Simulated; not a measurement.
BiTeBr (Janus 2H monolayer), relaxed with r2SCAN in a plane-wave code. The sheet's in-plane cell has a = 4.201 Å, b = 4.201 Å (γ = 120.0°), and its outermost atoms lie 3.84 Å apart along the normal. Bi has 3 Te at 3.04 Å and 3 Br at 3.14 Å; Te has 3 Bi at 3.04 Å; Br has 3 Bi at 3.14 Å.

The axes x, y and z are those of this cell:
```
Bi Te Br
1.0
     4.20054    0.00000    0.00000
    -2.10027    3.63777    0.00000
     0.00000    0.00000   31.02867
Bi Te Br
1 1 1
Cartesian
  0.0000 2.4252 9.0540
  2.1003 1.2126 10.8918
  2.1003 1.2126 7.0542
```
Two periodic directions, a and b.

Unstrained: With PBE the valence top lies at Γ and the conduction bottom at K, 1.848 eV higher; the smallest vertical gap, at Γ–M (0.33 of the way from Γ), is 2.283 eV. With r2SCAN the valence top lies at Γ and the conduction bottom at K, 2.091 eV higher; the smallest vertical gap, at Γ–M (0.33 of the way from Γ), is 2.500 eV. Meshes: PBE 12×12×1, r2SCAN 12×12×1. Strains are changes of length per length. After each strain the atoms were relaxed again with r2SCAN within the symmetry that the strain leaves, so tilts or polar shifts that break it weren't tested; points keep the names that they have in the unstrained zone. Simulation only: spin-unpolarised, and no claim that this is the phase found in nature.

(1) Estimate what uniaxial +2.5 % along y, other directions held does to the gap.

(2) Estimate what in-plane biaxial -1.0 % does to the gap.

(3) Estimate what in-plane biaxial -5.0 % does to the gap.

(4) Order the strained cells by their r2SCAN gap, smallest first.
A. uniaxial +2.5 % along y, other directions held
B. in-plane biaxial -1.0 %
C. in-plane biaxial -5.0 %

Answers

(1) PBE: the gap goes from 1.848 to 1.961 eV (+0.113 eV); the edges go from Γ → K to Γ → (0.339, 0.328, 0); with r2SCAN the top three valence levels at Γ, grouped 2+1 from the top over 614 meV, become 1+1+1 over 622 meV. r2SCAN: the gap goes from 2.091 to 2.208 eV (+0.117 eV); the edges go from Γ → K to Γ → (0.339, 0.328, 0). The r2SCAN energy rises by 3.3 meV an atom.

(2) PBE: the gap goes from 1.848 to 1.702 eV (-0.146 eV); with r2SCAN the top three valence levels at Γ, grouped 2+1 from the top over 614 meV, become 2+1 over 662 meV. r2SCAN: the gap goes from 2.091 to 1.940 eV (-0.151 eV). The r2SCAN energy rises by 1.2 meV an atom.

(3) PBE: the gap goes from 1.848 to 1.005 eV (-0.843 eV). r2SCAN: the gap goes from 2.091 to 1.217 eV (-0.874 eV). The r2SCAN energy rises by 38.4 meV an atom.

(4) C (1.22 eV), B (1.94 eV), A (2.21 eV).

Spin-orbit coupling is left out; in compounds of Pb, Bi, Tl or Hg it can lower a gap by up to about 1 eV, split its edges or invert the bands.

Where an edge lies off the special points, it is a point of the mesh or the k point where a search put PBE's edge or least direct gap, reused for the other functionals, whose own edges may lie a little apart.

Coordinates of k points refer to the reciprocal vectors of the primitive cell of the runs.

The splittings at Γ are without spin-orbit coupling, which regroups them where it is of like size or larger.

Wall time of the runs with 3 atoms in the input: PBE single point (4 runs), 17 to 46 s each; r2SCAN single point (4 runs), 34 s to 1.7 min each. They ran on 4 threads of Intel Xeon at 2.5 GHz (Skylake/Cascade Lake). Launch command: `dft run input.yaml --threads 4 --pin off --max-ram 5529MiB --backend cpu --events-out ev --progress --plain --runs-dir out`. The times give a sense of scale, and aren't a controlled comparison. The hosts were shared, and the program was a development build.
